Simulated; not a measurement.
Input, command and steps of a relaxation.

```yaml
crystal:
  lattice:
    - [6.6568965014, 0.0, 0.0]
    - [-3.3284482508, 5.7650414807, 0.0]
    - [0.0, 0.0, 3.8931011509]
  atoms:
    - { symbol: Nb, position: [0.256005, 0.0, 0.0] }
    - { symbol: Nb, position: [0.743995, 0.743995, 0.0] }
    - { symbol: Nb, position: [0.0, 0.256005, 0.0] }
    - { symbol: Nb, position: [0.589005, 0.0, 0.5] }
    - { symbol: Nb, position: [0.410995, 0.410995, 0.5] }
    - { symbol: Nb, position: [0.0, 0.589005, 0.5] }
    - { symbol: Cl, position: [0.3333333333, 0.6666666667, 0.0] }
    - { symbol: Cl, position: [0.6666666667, 0.3333333333, 0.0] }
    - { symbol: Cl, position: [0.0, 0.0, 0.5] }
basis:
  ecutwfc: 420
kpoints:
  mp_grid: { grid: [3, 3, 4] }
hamiltonian:
  xc: pbe
scf:
  occupations: { method: gaussian, width: 0.1 }
  lower_state_search: "off"
output:
  forces: true
  stress: true
  eigenvalues: true
relax:
  adjacent_minimum: "off"
  f_tol: 0.04
  max_steps: 70
  cell: { stress_tol: 0.4 }
```

```bash
dft run input.yaml --threads 1 --pin off --max-ram 2560MiB --backend cpu --events-out ev --progress --plain --runs-dir out
```

These are results of DFT PBE, scalar-relativistic, plane waves, PAW, not measurements.

Of 9 frames 9 are shown, positions in Å and forces in eV/Å; the SCF threshold varies from step to step. Steps run on the plane waves of an earlier cell, with a Pulay correction in the pressure. The basis is chosen afresh for the last frame, the zero of the energies, and at times for earlier ones too; energy and pressure step there, also at an unchanged geometry.

```xyz
9
Lattice="6.6569 0.0000 0.0000 -3.3284 5.7650 0.0000 0.0000 0.0000 3.8931" Properties=species:S:1:pos:R:3:forces:R:3 pbc="T T T" step=1 free_energy_over_end_meV_per_atom=167.54 pressure_GPa=1.13
Nb    1.7042    0.0000    0.0000    0.0596    0.0000    0.0000
Nb    2.4763    4.2892    0.0000   -0.0298   -0.0516    0.0000
Nb   -0.8521    1.4759    0.0000   -0.0298    0.0516    0.0000
Nb    3.9209    0.0000    1.9466    0.4971    0.0000    0.0000
Nb    1.3680    2.3694    1.9466   -0.2486   -0.4305    0.0000
Nb   -1.9605    3.3956    1.9466   -0.2486    0.4305    0.0000
Cl    0.0000    3.8434    0.0000    0.0000    0.0000    0.0000
Cl    3.3284    1.9217    0.0000    0.0000    0.0000    0.0000
Cl    0.0000    0.0000    1.9466    0.0000    0.0000    0.0000
9
Lattice="6.8484 0.0000 0.0000 -3.4242 5.9309 0.0000 0.0000 0.0000 3.7038" Properties=species:S:1:pos:R:3:forces:R:3 pbc="T T T" step=2 free_energy_over_end_meV_per_atom=90.98 pressure_GPa=-0.90
Nb    1.8147    0.0000    0.0000   -0.3761    0.0000    0.0000
Nb    2.5169    4.3593    0.0000    0.1880    0.3257    0.0000
Nb   -0.9073    1.5716    0.0000    0.1880   -0.3257    0.0000
Nb    4.1920    0.0000    1.8519    0.2622    0.0000    0.0000
Nb    1.3282    2.3005    1.8519   -0.1311   -0.2271    0.0000
Nb   -2.0960    3.6304    1.8519   -0.1311    0.2271    0.0000
Cl    0.0000    3.9539    0.0000    0.0000    0.0000    0.0000
Cl    3.4242    1.9770    0.0000    0.0000    0.0000    0.0000
Cl    0.0000    0.0000    1.8519    0.0000    0.0000    0.0000
9
Lattice="6.9651 0.0000 0.0000 -3.4825 6.0319 0.0000 0.0000 0.0000 3.5140" Properties=species:S:1:pos:R:3:forces:R:3 pbc="T T T" step=3 free_energy_over_end_meV_per_atom=38.36 pressure_GPa=1.85
Nb    1.8527    0.0000    0.0000   -0.1462    0.0000    0.0000
Nb    2.5562    4.4274    0.0000    0.0731    0.1266    0.0000
Nb   -0.9263    1.6045    0.0000    0.0731   -0.1266    0.0000
Nb    4.3178    0.0000    1.7570   -0.1459    0.0000    0.0000
Nb    1.3236    2.2926    1.7570    0.0730    0.1264    0.0000
Nb   -2.1589    3.7393    1.7570    0.0730   -0.1264    0.0000
Cl    0.0000    4.0213    0.0000    0.0000    0.0000    0.0000
Cl    3.4825    2.0106    0.0000    0.0000    0.0000    0.0000
Cl    0.0000    0.0000    1.7570    0.0000    0.0000    0.0000
9
Lattice="7.1871 0.0000 0.0000 -3.5935 6.2242 0.0000 0.0000 0.0000 3.3237" Properties=species:S:1:pos:R:3:forces:R:3 pbc="T T T" step=4 free_energy_over_end_meV_per_atom=7.91 pressure_GPa=1.19
Nb    1.9150    0.0000    0.0000   -0.2377    0.0000    0.0000
Nb    2.6360    4.5657    0.0000    0.1188    0.2058    0.0000
Nb   -0.9575    1.6585    0.0000    0.1188   -0.2058    0.0000
Nb    4.4547    0.0000    1.6618   -0.0638    0.0000    0.0000
Nb    1.3662    2.3663    1.6618    0.0319    0.0553    0.0000
Nb   -2.2273    3.8579    1.6618    0.0319   -0.0553    0.0000
Cl    0.0000    4.1495    0.0000    0.0000    0.0000    0.0000
Cl    3.5935    2.0747    0.0000    0.0000    0.0000    0.0000
Cl    0.0000    0.0000    1.6618    0.0000    0.0000    0.0000
9
Lattice="7.2547 0.0000 0.0000 -3.6273 6.2828 0.0000 0.0000 0.0000 3.3177" Properties=species:S:1:pos:R:3:forces:R:3 pbc="T T T" step=5 free_energy_over_end_meV_per_atom=4.07 pressure_GPa=-0.89
Nb    1.8957    0.0000    0.0000   -0.1122    0.0000    0.0000
Nb    2.6795    4.6410    0.0000    0.0561    0.0972    0.0000
Nb   -0.9479    1.6417    0.0000    0.0561   -0.0972    0.0000
Nb    4.4848    0.0000    1.6589   -0.1168    0.0000    0.0000
Nb    1.3850    2.3988    1.6589    0.0584    0.1011    0.0000
Nb   -2.2424    3.8839    1.6589    0.0584   -0.1011    0.0000
Cl    0.0000    4.1885    0.0000    0.0000    0.0000    0.0000
Cl    3.6273    2.0943    0.0000    0.0000    0.0000    0.0000
Cl    0.0000    0.0000    1.6589    0.0000    0.0000    0.0000
9
Lattice="7.3519 0.0000 0.0000 -3.6760 6.3669 0.0000 0.0000 0.0000 3.2441" Properties=species:S:1:pos:R:3:forces:R:3 pbc="T T T" step=6 free_energy_over_end_meV_per_atom=1.48 pressure_GPa=-0.78
Nb    1.8597    0.0000    0.0000    0.1503    0.0000    0.0000
Nb    2.7461    4.7564    0.0000   -0.0752   -0.1302    0.0000
Nb   -0.9298    1.6105    0.0000   -0.0752    0.1302    0.0000
Nb    4.4980    0.0000    1.6220    0.0774    0.0000    0.0000
Nb    1.4269    2.4716    1.6220   -0.0387   -0.0671    0.0000
Nb   -2.2490    3.8954    1.6220   -0.0387    0.0671    0.0000
Cl    0.0000    4.2446    0.0000    0.0000    0.0000    0.0000
Cl    3.6760    2.1223    0.0000    0.0000    0.0000    0.0000
Cl    0.0000    0.0000    1.6220    0.0000    0.0000    0.0000
9
Lattice="7.3279 0.0000 0.0000 -3.6640 6.3462 0.0000 0.0000 0.0000 3.2448" Properties=species:S:1:pos:R:3:forces:R:3 pbc="T T T" step=7 free_energy_over_end_meV_per_atom=0.65 pressure_GPa=-0.15
Nb    1.8799    0.0000    0.0000   -0.0480    0.0000    0.0000
Nb    2.7240    4.7181    0.0000    0.0240    0.0416    0.0000
Nb   -0.9400    1.6281    0.0000    0.0240   -0.0416    0.0000
Nb    4.5024    0.0000    1.6224   -0.0462    0.0000    0.0000
Nb    1.4128    2.4470    1.6224    0.0231    0.0400    0.0000
Nb   -2.2512    3.8992    1.6224    0.0231   -0.0400    0.0000
Cl    0.0000    4.2308    0.0000    0.0000    0.0000    0.0000
Cl    3.6640    2.1154    0.0000    0.0000    0.0000    0.0000
Cl    0.0000    0.0000    1.6224    0.0000    0.0000    0.0000
9
Lattice="7.3268 0.0000 0.0000 -3.6634 6.3452 0.0000 0.0000 0.0000 3.2429" Properties=species:S:1:pos:R:3:forces:R:3 pbc="T T T" step=8 free_energy_over_end_meV_per_atom=0.53 pressure_GPa=-0.02
Nb    1.8730    0.0000    0.0000    0.0056    0.0000    0.0000
Nb    2.7269    4.7232    0.0000   -0.0028   -0.0048    0.0000
Nb   -0.9365    1.6220    0.0000   -0.0028    0.0048    0.0000
Nb    4.4946    0.0000    1.6214   -0.0100    0.0000    0.0000
Nb    1.4161    2.4528    1.6214    0.0050    0.0087    0.0000
Nb   -2.2473    3.8924    1.6214    0.0050   -0.0087    0.0000
Cl    0.0000    4.2302    0.0000    0.0000    0.0000    0.0000
Cl    3.6634    2.1151    0.0000    0.0000    0.0000    0.0000
Cl    0.0000    0.0000    1.6214    0.0000    0.0000    0.0000
9
Lattice="7.3268 0.0000 0.0000 -3.6634 6.3452 0.0000 0.0000 0.0000 3.2429" Properties=species:S:1:pos:R:3:forces:R:3 pbc="T T T" step=9 free_energy_over_end_meV_per_atom=0.00 pressure_GPa=0.03
Nb    1.8730    0.0000    0.0000    0.0062    0.0000    0.0000
Nb    2.7269    4.7232    0.0000   -0.0031   -0.0053    0.0000
Nb   -0.9365    1.6220    0.0000   -0.0031    0.0053    0.0000
Nb    4.4946    0.0000    1.6214   -0.0098    0.0000    0.0000
Nb    1.4161    2.4528    1.6214    0.0049    0.0084    0.0000
Nb   -2.2473    3.8924    1.6214    0.0049   -0.0084    0.0000
Cl    0.0000    4.2302    0.0000    0.0000    0.0000    0.0000
Cl    3.6634    2.1151    0.0000    0.0000    0.0000    0.0000
Cl    0.0000    0.0000    1.6214    0.0000    0.0000    0.0000
```

The start puts this composition into another compound's structure type, which needn't suit it. At the end the space group is P-62m (tolerance 0.05 Å).

Time: 28 s on 1 thread of AMD EPYC 9R45 96-Core Processor (Zen 5), on a shared host, peak memory 0.42 GiB.

The k mesh is coarse. Spin polarisation was left out, and a magnetic state may lie lower.